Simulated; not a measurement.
System: Cu3O (rhenium trioxide prototype, strained and with displaced atoms), 4 atoms in the cell.

The calculation used a development build, PBE with spin–orbit coupling, plane waves, PAW datasets (generated hard set).

Cutoff 700 eV; k-mesh 2×2×2 shifted by (0.5, 0.5, 0.5) steps; Fermi–Dirac smearing of 0.15 eV.

```yaml
crystal:
  lattice:
    - [4.08930, 0.07463, 0.11392]
    - [0.07463, 4.15276, 0.08904]
    - [0.11392, 0.08904, 4.35470]
  atoms:
    - { symbol: O, position: [0.01935, 0.42629, 0.27607] }
    - { symbol: Cu, position: [0.47795, 0.30307, 0.32018] }
    - { symbol: Cu, position: [0.99354, 0.89138, 0.29301] }
    - { symbol: Cu, position: [0.01328, 0.34107, 0.77339] }
```
Lattice in Å, positions in fractions of it.

Q: Is the cell under compression or tension, and by how much?

A: The pressure is -7.83 GPa, so at these settings the cell is stretched and would shrink.

Q: Which atom feels the largest force? Give all forces.

A: Cu2, 0.620 eV/Å.

```json
{"atom": "O1", "Fx (eV/Å)": "-0.381", "Fy (eV/Å)": "-0.029", "Fz (eV/Å)": "-0.276"}
{"atom": "Cu2", "Fx (eV/Å)": "0.597", "Fy (eV/Å)": "-0.165", "Fz (eV/Å)": "0.042"}
{"atom": "Cu3", "Fx (eV/Å)": "-0.112", "Fy (eV/Å)": "0.516", "Fz (eV/Å)": "0.145"}
{"atom": "Cu4", "Fx (eV/Å)": "-0.103", "Fy (eV/Å)": "-0.322", "Fz (eV/Å)": "0.089"}
```

Q: Metal or insulator on this mesh?

A: No gap opens on the mesh: metallic.

The stress includes the program's correction for the finite plane-wave basis.

The k-mesh is coarse, so these values belong to this mesh and can lie far from the converged ones. The elements were drawn onto a prototype; most such cells aren't known phases.
